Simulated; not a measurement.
# LaSe (rocksalt): exact exchange against the cheap answer (a further series), part 2 of 3

Aim: see how the gap and pressure of LaSe (rocksalt) move with the amount and range of exact exchange, and what each run costs.

DFT at several levels, plane waves, PAW.

## 3. PBE0

Contents of input.yaml:

```yaml
crystal:
  lattice:
    - [0.0, 3.0240000793, 3.0240000793]
    - [3.0240000793, 0.0, 3.0240000793]
    - [3.0240000793, 3.0240000793, 0.0]
  atoms:
    - { symbol: La, position: [0.5, 0.5, 0.5] }
    - { symbol: Se, position: [0.0, 0.0, 0.0] }
basis:
  ecutwfc: 420
  ecutrho_ratio: 4
kpoints:
  mp_grid: { grid: [6, 6, 6] }
hamiltonian:
  xc: pbe0
scf:
  occupations: { method: gaussian, width: 0.05 }
  n_extra_bands: 9
output:
  forces: true
  stress: true
  eigenvalues: true
  populations: true
  hubbard: { sites: [{ species: La, l: f }] }
  dos: { projected: true, de: 0.02 }
```

Run with:

```console
dft run input.yaml --threads 4 --pin off --max-ram 6144MiB --backend cpu --events-out ev --progress --plain --runs-dir out
```

What it wrote:

```text
Warning: output.stress: scf.convergence.dr2_threshold = 1e-7 eV (the SCF's general default) is looser than the 2e-10 eV advised for a printed stress (1e-10 eV for each atom of the cell: 2). What an SCF threshold leaves in a stress goes as its square root, and in the free energy as the threshold itself, and one threshold admits the most on a small cell: of the crystals measured, under no hybrid functional and no lock of the moments, on runs that ended without the residual-converged pass, on stresses that held no estimate of that error, the worst erred by over 100 MPa in a component at 1e-7 eV an atom and by under 5 at 1e-10. Set scf.convergence.dr2_threshold to 2e-10 eV or tighter. The threshold is an SCF's pass mark: one that does not reach it within its budget of iterations ends unconverged, or closes short of it on a stop that the run arms, and scf.convergence.dr2_threshold's page says what that costs each kind of run
Warning: output.stress: scf.exx.energy_threshold = 1e-6 eV is looser than the 2e-8 eV advised for a stress under a hybrid functional (1e-8 eV for each atom of the cell: 2). Every SCF of the exchange loop can meet its threshold on dr2 while the loop round them stops early: no threshold on dr2 bounds what that leaves in the stress. Set scf.exx.energy_threshold to 2e-8 eV or tighter. The threshold is the loop's pass mark: a loop that does not reach it within its budget of cycles ends unconverged, and scf.exx.energy_threshold's page has the law
Warning: RAYON_NUM_THREADS=4 ignored (pool sized by the plan → 4); use --threads N
La: projections on atomic orbitals take those of the free atom [Kr 4d10] 4f0 5s2 5p6 5d1 6s2, of charge +0.00 (hamiltonian.pseudopotentials.projection_atoms); the dataset's partial waves leave at most 1.9e-5 of an orbital's norm unspanned inside its sphere
scf.n_extra_bands = 9 over 14 filled bands (N_el = 27.0): the run solves 23 bands
Engine: dft, x86_64-unknown-linux-gnu
Pseudopotentials: kind: paw
Pseudopotential: La, paw, valence charge 11, recommended cutoff 420 eV (normal), La.paw
Pseudopotential: Se, paw, valence charge 16, recommended cutoff 420 eV (normal), Se.paw
Functional definition: PBE0
  parameter a = 0.25
  parameter kappa = 0.804
  parameter beta = 0.06672455060314922
  exchange = (1 - a)*pbe_x(kappa = kappa, mu = beta*pi^2/3) + a*exact_x
  correlation = pbe_c(beta = beta)
Crystal: 2 atoms, lattice volume = 55.306 Å³
Basis set: ecut = 420 eV, 1067 PW (Γ), exchange–correlation on 60×60×60 points (8 copies of the dense FFT grid, shifted against one another)
Bands: 23, of which v1, the nominal top of the filled ones, is band 14 counted from 1 (13 counted from 0)
Symmetry: 48 space group operations
Space group: Fm-3m (ITA 225), of the structure as read, at distance tolerance 3.8e-5 Å
k-points: 16 of 216
Non-local potential: La, projectors of the file, l = 0: 3, l = 1: 2, l = 2: 2, l = 3: 3
Non-local potential: Se, projectors of the file, l = 0: 2, l = 1: 2, l = 2: 3, l = 3: 1
PAW form: soft (Blöchl's): semilocal exchange-correlation on the pseudo side does not see the compensation charge
PAW frozen core: La, regenerated for the run's functional, and the local potential with it (the file was generated under x = pbe(κ = 0.804, μ = 0.2195149727645171), c = pbe(β = 0.06672455060314922))
PAW frozen core: Se, regenerated for the run's functional, and the local potential with it (the file was generated under x = pbe(κ = 0.804, μ = 0.2195149727645171), c = pbe(β = 0.06672455060314922))
PAW one-centre angular grid: La, 590 points (default); XC on 64 Gauss nodes
PAW one-centre angular grid: Se, 590 points (default); XC on 64 Gauss nodes
Initial density: superposition of atomic densities (neutral atoms: chi_scale 0, normalization atom), corrected by the library's trained network
Initial wavefunctions: pseudopotential atomic-orbital guess
Functional: x = pbe(κ = 0.804, μ = 0.2195149727645171), c = pbe(β = 0.06672455060314922), warm-up for x = 0.75 pbe(κ = 0.804, μ = 0.2195149727645171) + 0.25 exact, c = pbe(β = 0.06672455060314922)
SCF iter   1: F=—  HF=-11723.170809 eV  |F-HF|=—  |Δ(HF+E_count)|=         —  Δρ=2.20e-3  dr2=2.86e-3  ethr=1.77e-3  ⟨swp⟩=5.0  Hψ=1469  notcnv=0
preconditioner: auto → Kerker (q_TF=auto, 2.421 Å⁻¹)  [metal: Δε(μ)=0.057 eV  Ē_g=12.153 eV  σ=0.050 eV  W_gap=0.50  n_scr=14 (ndim 8)  ℏωp=19.3 eV  f_vac=0.000  D(μ)=1.37/eV (n_scr^D=14)]
SCF iter   2: F=—  HF=-11723.170239 eV  |F-HF|=—  |Δ(HF+E_count)|=   5.70e-4  Δρ=1.00e-3  dr2=6.23e-4  ethr=1.06e-5  ⟨swp⟩=4.0  Hψ=927  notcnv=0
iter 3 solved again at ethr=9.85e-8 eV; its pass at ethr=2.31e-6 eV (dr2=2.66e-5 eV) is discarded
SCF iter   3: F=—  HF=-11723.170114 eV  |F-HF|=—  |Δ(HF+E_count)|=   1.24e-4  Δρ=2.10e-4  dr2=2.78e-5  ethr=9.85e-8  ⟨swp⟩=3.8  Hψ=1620  notcnv=0
SCF iter   4: F=—  HF=-11723.170116 eV  |F-HF|=—  |Δ(HF+E_count)|=   1.83e-6  Δρ=1.15e-4  dr2=8.96e-6  ethr=9.85e-8  ⟨swp⟩=3.0  Hψ=721  notcnv=0
SCF iter   5: F=—  HF=-11723.170119 eV  |F-HF|=—  |Δ(HF+E_count)|=   2.45e-6  Δρ=5.41e-5  dr2=2.46e-6  ethr=3.32e-8  ⟨swp⟩=3.0  Hψ=615  notcnv=0
SCF iter   6: F=—  HF=-11723.170119 eV  |F-HF|=—  |Δ(HF+E_count)|=   7.12e-7  Δρ=1.54e-5  dr2=2.38e-7  ethr=9.12e-9  ⟨swp⟩=3.7  Hψ=655  notcnv=0
SCF iter   7: F=—  HF=-11723.170119 eV  |F-HF|=—  |Δ(HF+E_count)|=   6.02e-8  Δρ=3.57e-6  dr2=5.64e-9  ethr=8.82e-10  ⟨swp⟩=4.1  Hψ=758  notcnv=0
SCF iter   8: F=-11723.170119 eV  HF=-11723.170119 eV  |F-HF|=2.09e-10  |Δ(HF+E_count)|=   1.49e-9  Δρ=6.85e-7  dr2=2.96e-10  ethr=2.09e-11  ⟨swp⟩=4.6  Hψ=819  notcnv=0
SCF 1 converged in 8 iterations: F = -11723.170119 eV  dr2 = 2.96e-10
Initial density: handed on by an earlier stage of this run
Initial wavefunctions: those handed on with the density
Functional: x = 0.75 pbe(κ = 0.804, μ = 0.2195149727645171) + 0.25 exact, c = pbe(β = 0.06672455060314922)
Frozen-core exchange: fock
iter 1 solved again at ethr=2.04e-4 eV; its pass at ethr=1.00e-1 eV (dr2=5.52e-2 eV) is discarded
[... 1 line left out ...]
preconditioner: auto → none  [insulator: Δε(μ)=0.069 eV  Ē_g=8.637 eV  σ=0.050 eV  W_gap=0.53  n_scr=14 (ndim 8)  ℏωp=13.2 eV  f_vac=0.000  D(μ)=0.48/eV (n_scr^D=0)]
[... 4 lines left out ...]
SCF iter   6: F=-11728.170673 eV  HF=-11728.170674 eV  |F-HF|=1.36e-7  |Δ(HF+E_count)|=   9.12e-8  Δρ=1.30e-5  dr2=3.94e-8  ethr=5.43e-9  ⟨swp⟩=4.1  Hψ=1080  notcnv=0
SCF 2 converged in 6 iterations: F = -11728.170673 eV  dr2 = 3.94e-8
hybrid outer 1: dexx = +1.527e-2 eV, tail = 9.03e-3 eV
Frozen-core exchange: fock
SCF iter   1: F=—  HF=-11728.188292 eV  |F-HF|=—  |Δ(HF+E_count)|=         —  Δρ=6.40e-4  dr2=4.49e-4  ethr=1.67e-4  ⟨swp⟩=4.9  Hψ=955  notcnv=0
preconditioner: auto → none  [insulator: Δε(μ)=0.123 eV  Ē_g=8.219 eV  σ=0.050 eV  W_gap=0.66  n_scr=14 (ndim 8)  ℏωp=13.2 eV  f_vac=0.000  D(μ)=0.29/eV (n_scr^D=0)]
SCF iter   2: F=-11728.188114 eV  HF=-11728.188117 eV  |F-HF|=2.61e-6  |Δ(HF+E_count)|=   1.76e-4  Δρ=1.49e-4  dr2=5.28e-5  ethr=1.46e-6  ⟨swp⟩=3.7  Hψ=929  notcnv=0
SCF 3 stopped early in 2 iterations: F = -11728.188114 eV  dr2 = 5.28e-5
hybrid outer 2: dexx = +3.929e-4 eV, tail = 1.08e-4 eV, Δε = 7.25e-2 eV (about 1.24e-2 eV left of the loop's levels)
Frozen-core exchange: fock
SCF iter   1: F=—  HF=-11728.188423 eV  |F-HF|=—  |Δ(HF+E_count)|=         —  Δρ=9.56e-5  dr2=1.39e-5  ethr=1.99e-6  ⟨swp⟩=5.9  Hψ=1119  notcnv=0
preconditioner: auto → none  [insulator: Δε(μ)=0.163 eV  Ē_g=8.187 eV  σ=0.050 eV  W_gap=0.67  n_scr=14 (ndim 8)  ℏωp=13.2 eV  f_vac=0.000  D(μ)=0.29/eV (n_scr^D=0)]
SCF iter   2: F=—  HF=-11728.188420 eV  |F-HF|=—  |Δ(HF+E_count)|=   2.98e-6  Δρ=1.02e-5  dr2=5.54e-6  ethr=3.03e-8  ⟨swp⟩=4.0  Hψ=815  notcnv=0
SCF iter   3: F=—  HF=-11728.188586 eV  |F-HF|=—  |Δ(HF+E_count)|=   1.66e-4  Δρ=1.94e-5  dr2=3.30e-7  ethr=1.78e-10  ⟨swp⟩=6.2  Hψ=1571  notcnv=0  defer=3
SCF iter   4: F=—  HF=-11728.188586 eV  |F-HF|=—  |Δ(HF+E_count)|=   8.75e-8  Δρ=2.65e-6  dr2=6.49e-8  ethr=1.78e-10  ⟨swp⟩=4.8  Hψ=796  notcnv=0
SCF iter   5: F=—  HF=-11728.188586 eV  |F-HF|=—  |Δ(HF+E_count)|=  3.02e-10  Δρ=7.75e-7  dr2=6.39e-8  ethr=4.60e-12  ⟨swp⟩=4.1  Hψ=825  notcnv=0
SCF iter   6: F=—  HF=-11728.188586 eV  |F-HF|=—  |Δ(HF+E_count)|=   8.00e-7  Δρ=4.50e-6  dr2=2.28e-8  ethr=1.00e-12  ⟨swp⟩=6.2  Hψ=1252  notcnv=0
SCF iter   7: F=-11728.188586 eV  HF=-11728.188586 eV  |F-HF|=9.09e-12  |Δ(HF+E_count)|=   7.41e-9  Δρ=2.02e-7  dr2=2.38e-9  ethr=1.00e-12  ⟨swp⟩=5.6  Hψ=937  notcnv=0
SCF 4 converged in 7 iterations: F = -11728.188586 eV  dr2 = 2.38e-9
  Residual-converged pass: ⟨swp⟩=2.1  Hψ=505  notcnv=0  max |occ|·‖R‖ = 2.4e-6 eV (tolerance 2.4e-6 eV)  dr2=2.38e-9  dr2_onsite=5.86e-12  max |Δocc| = 7.3e-14
hybrid outer 3: dexx = +1.701e-5 eV, tail = 7.00e-8 eV, Δε = 2.96e-2 eV (about 6.81e-4 eV left of the loop's levels)
hybrid SCF converged: 3 outer / 15 inner (+8 warm-up), last move |dexx| = 1.70e-5 eV, tail = 7.00e-8 eV
Stability not checked: this state was not tested for a lower state beside it, because the functional holds exact exchange (a hybrid, or Hartree-Fock), whose exchange loop this test does not read (fock_operator; see scf.lower_state_search)
Free energy (F): -11728.188586 eV
Frozen-core exchange: fock
Harris-Foulkes:  -11728.188586 eV  (|F-HF|=9.09e-12)
Internal energy: -11728.188229 eV  (E = F + TS)
E sigma→0 (E₀):  -11728.188407 eV
Entropy (-TS):   -0.000357 eV (-0.179 meV/atom)
Fermi energy:    12.671622 eV
--- Per-component energies (eV) ---
  E_band       = -450.012843
  E_kinetic    = 312.161498
  E_local      = -2798.888462  (includes V_loc(G=0)·N_el)
  E_nonlocal   = -502.899420
  E_hartree    = 1352.392545
  E_xc         = -189.582345
  E_vxc        = -192.095124  (∫ρ·V_xc dr)
  E_exx        = -101.395279  (= α·E_x^exact, valence–valence)
  E_paw        = -7284.387255  (= ΣΔE_a)
  E_vpaw       = 229.714108  (= ΣTr[D̂ρ^β])
  E_aug_tail   = -0.000622  (compensation charges beyond the density's cutoff)
  E_ewald      = -2514.317766
  E_core_change = -1.271122  (= ΣΔE_core)
  E_smearing   = -0.000357  (= −TS)
  E_closure    = -0.000000  (closes the sum)
  Σ components = -11728.188586   (vs F -11728.188586, Δ=0.00e0)
--- Forces (eV/Å), atoms counted from 1 ---
  atom   1  La     0.00000000    -0.00000000     0.00000000
  atom   2  Se    -0.00000000    -0.00000000    -0.00000000
  max |Σ_I F_I| component: 9.86e-30 eV/Å
--- Stress (GPa, compression-positive) ---
        1.004378       0.000000       0.000000
       -0.000000       1.004378       0.000000
        0.000000       0.000000       1.004378
  P = ⅓ Tr σ = 1.0044 GPa (10.044 kbar)
--- Band table (eV; the first three rows and the last of 16) ---
  k-point 0: bands = ["-40.7178", "-40.7178", "-40.7109", "-40.7109", "-40.7109", "-24.2818", "-6.6959", "-6.6959", "-6.6959", "-3.9118", "8.4858", "8.4858", "8.4858", "12.6868", "12.6868", "12.6868", "13.9443", "13.9443", "14.1412", "15.3471", "16.5093", "16.5093", "16.5093"]
  k-point 1: bands = ["-40.7177", "-40.7177", "-40.7109", "-40.7109", "-40.7109", "-24.2663", "-7.0596", "-6.7031", "-6.7031", "-3.4519", "7.4220", "7.8839", "7.8839", "12.5226", "13.2953", "13.2953", "14.8978", "14.8978", "15.3979", "15.8570", "16.5013", "16.5013", "16.5146"]
  k-point 2: bands = ["-40.7177", "-40.7177", "-40.7108", "-40.7108", "-40.7108", "-24.2364", "-7.6074", "-6.7210", "-6.7210", "-2.6965", "5.9516", "7.0296", "7.0296", "13.5015", "14.5157", "14.5157", "16.0518", "16.0518", "16.3123", "16.3949", "16.3949", "16.5250", "16.6571"]
  k-point 15: bands = ["-40.7177", "-40.7177", "-40.7109", "-40.7108", "-40.7107", "-24.2011", "-7.2085", "-7.0915", "-7.0257", "-3.3034", "7.0010", "7.4266", "7.6657", "11.6672", "14.8138", "15.8199", "16.0781", "16.1470", "16.1674", "16.4134", "16.7577", "16.7883", "16.8299"]
--- Löwdin populations: 2 sites ---
  site symbol       q [e]
     0     La     10.7282
     1     Se     16.2136
  spilling = 0.002155 (of n_electrons = 27.000000)
--- Occupation matrices: 1 shell (Löwdin-built; ε = 2.00e-2, provisional) ---
  La0 f_4F: site group Oh (m-3m)
  La0 f_4F -      Tr n = 0.0789  λ = 0.007 0.007 0.007 0.007 0.017 0.017 0.017  [7× z3 0.14 (T1u 0.43) T1u(0.43)]
  Tr n, λ and their labels are of the run-group-symmetrised matrices; stabiliser: 96 of 96 elements of G0×{1,Θ} (closed), max defect 7.3e-17 at τ = 4.2e-3
```

It took 31 s on 4 threads of Intel Xeon Platinum 8175M at 2.50GHz (Skylake/Cascade Lake), shared host; peak memory 2 GiB.

This gives: volume 27.653 Å³/atom, pressure 1.00 GPa, a metal on this mesh.

States per cell in windows of 1 eV (zero at the Fermi level), total and by projection:

| from | to | total | La 5d | La 4f | Se 4p |
| --- | --- | --- | --- | --- | --- |
| -7 | -6 | 1.44 | 0.27 | 0.01 | 0.93 |
| -6 | -5 | 3.43 | 0.72 | 0.04 | 2.49 |
| -5 | -4 | 1.11 | 0.16 | 0.04 | 0.88 |
| -4 | -3 | 0.00 | 0.00 | 0.00 | 0.00 |
| -3 | -2 | 0.04 | 0.04 | 0.00 | 0.00 |
| -2 | -1 | 0.32 | 0.27 | 0.01 | 0.02 |
| -1 | 0 | 0.66 | 0.51 | 0.06 | 0.05 |
| 0 | 1 | 0.96 | 0.68 | 0.13 | 0.06 |
| 1 | 2 | 1.06 | 0.71 | 0.19 | 0.04 |
| 2 | 3 | 3.15 | 1.48 | 1.19 | 0.10 |

The projection uses the shells of the potentials' files: it has no valence p orbitals on La, so such weight is missing from the shares.

(Part 2 of 3 ends here.)
